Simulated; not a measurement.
Computed with DFT PBE, scalar-relativistic, plane waves, PAW. Settings: cutoff 420 eV, Γ-centred meshes spaced at most about 0.3 Å⁻¹, and about 0.25 Å⁻¹ or finer for metals (2π included), Gaussian smearing. Spin is collinear.

All energies are static (0 K, no zero-point motion).

Task: Which of these relaxed structures of ReGe2S4 is the lowest in energy?
A.
(no moments)
```
CELL_PARAMETERS angstrom
6.11090 0.00000 0.00000
-3.05545 5.29219 0.00000
0.00000 0.00000 6.08006
ATOMIC_POSITIONS crystal
Re 0.00000 0.00000 0.45619
Ge 0.33333 0.66667 0.09429
Ge 0.66667 0.33333 0.09429
S 0.34460 0.00000 0.32607
S 0.00000 0.34460 0.32607
S 0.65540 0.65540 0.32607
S 0.00000 0.00000 0.80531
```

B.
(parallel moments up to 0.9 μB)
```
CELL_PARAMETERS angstrom
3.58554 0.00000 0.00000
0.00000 5.10989 4.04999
0.00000 -5.10989 4.04999
ATOMIC_POSITIONS crystal
Ge 0.50000 0.03656 0.52308
Ge 0.50000 0.52308 0.03656
Re 0.00000 0.98742 0.98742
S 0.00000 0.74782 0.22311
S 0.00000 0.22311 0.74782
S 0.50000 0.19465 0.19465
S 0.50000 0.78728 0.78728
```

C.
(parallel moments up to 0.5 μB)
```
CELL_PARAMETERS angstrom
3.41111 0.00000 0.00000
-1.70556 2.95411 0.00000
0.00000 0.00000 18.56841
ATOMIC_POSITIONS crystal
Ge 0.66667 0.33333 0.69343
Ge 0.33333 0.66667 0.30657
Re 0.00000 0.00000 0.00000
S 0.66667 0.33333 0.92430
S 0.33333 0.66667 0.07570
S 0.66667 0.33333 0.38092
S 0.33333 0.66667 0.61908
```

Result: B. The next of these, C, lies 20 meV/atom higher. Forms: B Amm2; C P-3m1; A P31m. Counting S atoms around Ge and Re (those within 1.25 times the shortest such distance or 1.15 times the sum of covalent radii; a plus sign parts nearer from farther groups): B has Re 6, Ge 4+2; C has Re 6, Ge 3; A has Re 4, Ge 3. Origin: A and C, invented; B, invented, then shaken at random and relaxed again.

The k mesh leaves some 4 meV/atom of noise in the energy of each metallic cell. No dispersion correction is applied, so the spacing and binding between layers, chains or molecules are poorly described (P-3m1, P31m), and this can change margins and order among such cells. Spin–orbit coupling, which can matter for Re, is left out. The magnetic state reached may not be the lowest. Cells relaxed within their symmetry can be saddle points. Some structure types and database cells were kept out of the candidates from the start, so a known form may be missing.
